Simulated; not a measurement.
## KCrF3: reading a single point

```yaml
crystal:
  lattice:
    - [3.91603, 0.00000, 0.00000]
    - [0.00000, 3.91603, 0.00000]
    - [0.00000, 0.00000, 3.91603]
  atoms:
    - { symbol: K, position: [0.50000, 0.50000, 0.50000] }
    - { symbol: Cr, position: [0.00000, 0.00000, 0.00000] }
    - { symbol: F, position: [0.50000, 0.00000, 0.00000] }
    - { symbol: F, position: [0.00000, 0.50000, 0.00000] }
    - { symbol: F, position: [0.00000, 0.00000, 0.50000] }
```

Method: PBE, spin-orbit coupling; PAW, plane waves to 420 eV, 6×6×6 Γ-centred mesh, gaussian occupations (width 0.1607 eV), atoms fixed.

Magnetic state (reached from a saved solution, and it need not be the lowest): Cr2 along (1.00, 0.00, 0.00).

Q: What is the formation energy?

A: -2.32 eV an atom against the elements' usual phases (free molecules for gases, crystals otherwise, with no correction for O₂ or N₂), so it is bound against them; other compounds may still compete. Relaxing would lower it.

Q: What happens at the Fermi level?

A: It is a metal, with about 0.84 states/eV a cell as the mean within 0.25 eV of the Fermi level, mostly Cr d (81 %).

Q: How is the charge shared?

A: Bader charges in e: K +0.87, Cr +1.52, F -0.79. In the mean Cr gives up most and F takes most.

Q: Is the cell too large or too small?

A: The pressure is 22.5 GPa (compression positive), so with the atoms held at these fractions the cell would first expand.

Q: How large are the moments?

A: Cr2 3.63 μB of spin moment in Bader basins; net size 4.00 μB a cell.

Origin: a known structure type with other elements, at an estimated volume, so it need not be a known compound. Caveats: semilocal functionals often miss the gap of such magnets; atoms or cell far from equilibrium; wide smearing; the SCF threshold is loose for a stress.

The run behind this (5 atoms in its input) took 43 s (wall time) on 2 threads (processor not recorded). The program was a development build.
